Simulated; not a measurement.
Method: DFT PBE, scalar-relativistic, plane waves, PAW. All cells share a 420 eV cutoff and Γ-centred k meshes spaced at most about 0.3 Å⁻¹ (about 0.25 or finer for metals, 2π included). No spin polarisation.

Each guess is relaxed in cell and atoms at zero pressure, on a coarse mesh first where it starts far from rest and then on a converged one. The steps can't lower the symmetry of the start, but it can rise. Energies are static (0 K, no zero-point motion).

Two unrelaxed guesses for ScSb2P3:

A.

```
CELL_PARAMETERS angstrom
4.75638 0.00000 0.00000
-2.37819 4.11914 0.00000
0.00000 0.00000 7.52835
ATOMIC_POSITIONS crystal
Sc 0.00000 0.00000 0.00000
Sb 0.66667 0.33333 0.75168
Sb 0.33333 0.66667 0.24832
P 0.66667 0.33333 0.35060
P 0.33333 0.66667 0.64940
P 0.00000 0.00000 0.50000
```

B.

```
CELL_PARAMETERS angstrom
2.89782 -3.01646 0.00000
2.89782 3.01646 0.00000
0.00000 0.00000 8.59065
ATOMIC_POSITIONS crystal
Sc 0.00000 0.00000 0.00000
Sb 0.50000 0.50000 0.26823
Sb 0.50000 0.50000 0.73177
P 0.00000 0.50000 0.50000
P 0.50000 0.00000 0.50000
P 0.50000 0.50000 0.00000
```

Question: Do they relax into the same structure? If not, which is lower?

Answer: No. B ends lower, by 137 meV/atom. A: P-3m1 at 24.6 Å³/atom → P-3m1 at 22.2 Å³/atom; B: Cmmm at 25.0 Å³/atom → P4/mmm at 22.5 Å³/atom. The shortest distance is 2.42 Å (P–P) in the end of A and 2.48 Å (Sc–P and P–P) in the end of B. The end of A holds P–P nets (shortest 2.42 Å); in the end of B the shortest P–P distance is 2.48 Å, near bonding range too. End of A. Conventional cell: a = 3.675 Å, c = 11.391 Å. Sc is surrounded by 6 Sb at 2.92 Å and 6 Sc at 3.68 Å; around Sb lie 1 P at 2.52 Å and 3 Sc at 2.92 Å; P on a site of symmetry 3m has 3 P at 2.42 Å and 1 Sb at 2.52 Å; 1 more site not described. End of B. Conventional cell: a = 3.506 Å, c = 10.971 Å. Sc is surrounded by 4 P at 2.48 Å; Sb has 1 P at 2.74 Å and 4 P at 3.26 Å; P on a site of symmetry mmm has 4 P at 2.48 Å; 1 more site not described.

Ends held by symmetry can be saddle points. Spin–orbit coupling, which can matter for Sb, is left out.
